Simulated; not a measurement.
## Energy ranking of CaGe2N3 structures

These are results of an electronic-structure code, DFT PBE, scalar-relativistic, plane waves, PAW, not measurements. All cells share a 420 eV cutoff and Γ-centred k meshes spaced at most about 0.3 Å⁻¹ (about 0.25 or finer for metals, 2π included). No spin polarisation.

Formation energies are uncorrected and refer to the elements' standard structures at the same level (N₂ as a molecule).

These are static total energies at zero pressure. Larger cells and other orderings weren't all tried, so the list isn't exhaustive. Weakly bound directions are ill-defined at this level, which has no dispersion term (P6/mmm at 48.7 Å³/atom), and this can change margins and order among such cells. In P-3m1 at 11.5 Å³/atom, C2/m, P-3m1 at 18.3 Å³/atom, P6/mmm at 12.1 Å³/atom, Cmmm and others an odd number of electrons in the primitive cell allows no gap without spin; a larger cell or a magnetic state could open one. A magnetic state wasn't ruled out in cells without spin, among them P-3m1 at 11.5 Å³/atom, C2/m, P-3m1 at 18.3 Å³/atom, P6/mmm at 12.1 Å³/atom, Cmmm and others.

Invented guesses were relaxed alike, and ends that match in structure were merged. ΔE counts from the first row. Coordination counts N atoms around Ca and Ge (those within 1.25 times the shortest such distance or 1.15 times the sum of covalent radii, 1.27 where that leaves under three; a plus sign parts nearer from farther groups; the shortest distance is added where it exceeds 1.18 times the sum of covalent radii). The ends were matched against large subsets of the Crystallography Open Database and the Materials Project, so a missing match doesn't prove that a structure is unreported.

| # | reached from | type and space group | atoms | Å³/atom | coordination | ΔE (meV/atom) | gap on mesh (eV) | in databases |
| --- | --- | --- | --- | --- | --- | --- | --- | --- |
| 1 | Sn3Te2Se type (P-3m1) | P-3m1 (No. 164) | 6 | 11.5 | Ca 6, Ge 6 | 0 | 0.00 | no match |
| 2 | ErB2Rh3 type (C2/m) | C2/m (No. 12) | 6 | 15.6 | Ca 4, Ge 2+2 | 305 | 0.00 | no match |
| 3 | CsAu3Se2 type (P-3m1) | P-3m1 (No. 164) | 6 | 18.3 | Ca 12 from 3.5 Å, Ge 3 | 520 | 0.00 | no match |
| 4 | PrB2Rh3 type (P6/mmm) | P6/mmm (No. 191) | 6 | 12.1 | Ca 12 from 3.1 Å, Ge 6 | 546 | 0.00 | no match |
| 5 | LaNi3Rh2 type (Cmmm) | Cmmm (No. 65) | 6 | 14.8 | Ca 2+4, Ge 4 | 847 | 0.00 | no match |
| 6 | random cell | P6/mmm (No. 191) | 6 | 48.7 | Ca 2, Ge 2 | 1325 | 0.00 | no match |
| 7 | random cell | P6/mmm (No. 191) | 6 | 19.9 | Ca 12+12 from 4.9 Å, Ge 6 from 2.4 Å | 1724 | 0.00 | no match |

The lowest: Space group P-3m1 (No. 164), trigonal, a = 3.154 Å, c = 7.975 Å. Ca is surrounded by 6 N at 2.44 Å, 6 Ca at 3.15 Å and 6 Ge at 3.25 Å; Ge has 6 N at 2.11–2.23 Å, 9 Ge at 3.15–3.17 Å and 3 Ca at 3.25 Å; N on a site of symmetry -3m is surrounded by 6 Ge at 2.23 Å; around N on a site of symmetry 3m lie 3 Ge at 2.11 Å and 3 Ca at 2.44 Å. Its energy over the elements is 0.00 eV/atom. The formation energy is too near zero to say whether this cell lies below the elements. An observed structure of this formula, if there is one, may be missing.

```cif
data_structure
_symmetry_space_group_name_H-M 'P-3m1'
_symmetry_Int_Tables_number 164
_cell_length_a 3.1543
_cell_length_b 3.1543
_cell_length_c 7.9747
_cell_angle_alpha 90.000
_cell_angle_beta 90.000
_cell_angle_gamma 120.000
_cell_volume 68.72
loop_
_atom_site_label
_atom_site_type_symbol
_atom_site_symmetry_multiplicity
_atom_site_Wyckoff_symbol
_atom_site_fract_x
_atom_site_fract_y
_atom_site_fract_z
_atom_site_occupancy
Ca1 Ca 1 a 0.00000 0.00000 0.00000 1
Ge1 Ge 2 d 0.33333 0.66667 0.66240 1
N1 N 1 b 0.00000 0.00000 0.50000 1
N2 N 2 d 0.33333 0.66667 0.20348 1
```

The second: Space group C2/m (No. 12), monoclinic, a = 5.968 Å, b = 8.808 Å, c = 3.559 Å, β = 91.5°. Around Ca lie 4 N at 2.66 Å and 6 Ge at 3.17–3.23 Å; Ge has 2 N at 1.78 Å, 2 N at 2.16 Å, 1 Ge at 2.46 Å and 3 Ca at 3.17–3.23 Å; around N on a site of symmetry 2/m lie 4 Ge at 2.16 Å; around N on a site of symmetry -1 lie 2 Ge at 1.78 Å and 2 Ca at 2.66 Å. Counting N atoms around Ca and Ge, the first has Ca 6, Ge 6 and the second has Ca 4, Ge 2+2. The second holds Ge–Ge pairs (shortest 2.46 Å); in the first the shortest Ge–Ge distance is 3.15 Å. Cells relaxed within their symmetry can be saddle points. Some structure types and database cells were kept out of the candidates from the start, so a known form may be missing.
